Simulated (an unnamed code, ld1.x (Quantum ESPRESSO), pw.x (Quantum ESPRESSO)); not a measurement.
## Equation-of-state test of one PAW potential (nickel)

Ni, PAW, made with ld1.x (Quantum ESPRESSO) 7.5 (LDA (PW92), scalar-relativistic). Core [Ar], reference 3d8 4s2 4p0. Waves: 4s (bound): rcut 1.55, rcutus 2.05 bohr; 4s channel at 3.55 Ry: rcut 1.55, rcutus 2.05 bohr; 4p (bound, empty): rcut 1.75, rcutus 2.25 bohr; 4p channel at 2.25 Ry: rcut 1.75, rcutus 2.25 bohr; 3d (bound): rcut 0.95, rcutus 1.30 bohr; 3d channel at 2.15 Ry: rcut 0.95, rcutus 1.30 bohr; 4f channel at 0.2 Ry: rcut 1.35, rcutus 1.90 bohr. Local part: all-electron potential smoothed inside 1.50 bohr (lloc = -1). Core correction: Bessel-smoothed model core inside 0.95 bohr. Augmentation charge: BESSEL, radius 0.80 bohr.

Atomic tests: configuration tests: 1 of 9 tests not solved or not reliable; lowest eigenvalue of the overlap operator: -0.80 (s channel); it is negative, so in a basis up to 400 Ry S is not positive definite.

Crystal test: diamond Ni in pw.x 7.5, no spin, 9³ k-points, Fermi–Dirac smearing 0.01 Ry, cutoffs 135/900 Ry. The lattice is a test structure that the element need not adopt, and mesh and smearing are coarse. Spin polarisation and strong correlation are left out, which matters for this element.

pw.x input:

```
&control
  calculation='scf', prefix='x', pseudo_dir='./', outdir='./tmp', tstress=.true., disk_io='none'
/
&system
  ibrav=0, nat=2, ntyp=1, ecutwfc=135, ecutrho=900, nbnd=18,
  occupations='smearing', smearing='fd', degauss=0.01
/
&electrons
  conv_thr=1e-09, mixing_beta=0.4, electron_maxstep=70
/
ATOMIC_SPECIES
Ni 1.0 Ni.UPF
CELL_PARAMETERS angstrom
  0.00000000 2.47080710 2.47080710
  2.47080710 0.00000000 2.47080710
  2.47080710 2.47080710 0.00000000
ATOMIC_POSITIONS crystal
Ni 0.0000 0.0000 0.0000
Ni 0.2500 0.2500 0.2500
K_POINTS automatic
9 9 9 0 0 0
```

```bash
pw.x < Ni.scf.in > Ni.scf.out
```

**Question.** How does the run end?

**Answer.** Failed (cdiaghg: S matrix not positive definite). The atomic test gives a lowest overlap eigenvalue of -0.80 in the s channel. The largest radius (2.25 bohr) exceeds half the bond length (2.02 bohr), so the spheres overlap, which is one possible source of error among others. The ghost test of this file was not conclusive. Its overlap operator is not positive definite. Atomic configuration tests: 1 of 9 tests not solved or not reliable. The log shows:

```
Message from routine setup:
     using ibrav=0 with symmetry is DISCOURAGED, use correct ibrav instead
     lattice parameter (alat)  =       6.6032  a.u.
     unit-cell volume          =     203.5838 (a.u.)^3
     number of electrons       =        20.00
     number of Kohn-Sham states=           18
     kinetic-energy cutoff     =     135.0000  Ry
     charge density cutoff     =     900.0000  Ry
     scf convergence threshold =      1.0E-09
     Exchange-correlation= SLA  PW   NOGX NOGC
     number of k points=    35  Fermi-Dirac smearing, width (Ry)=  0.0100
     iteration #  1     ecut=   135.00 Ry     beta= 0.40
     Error in routine cdiaghg (45):
     S matrix not positive definite
```
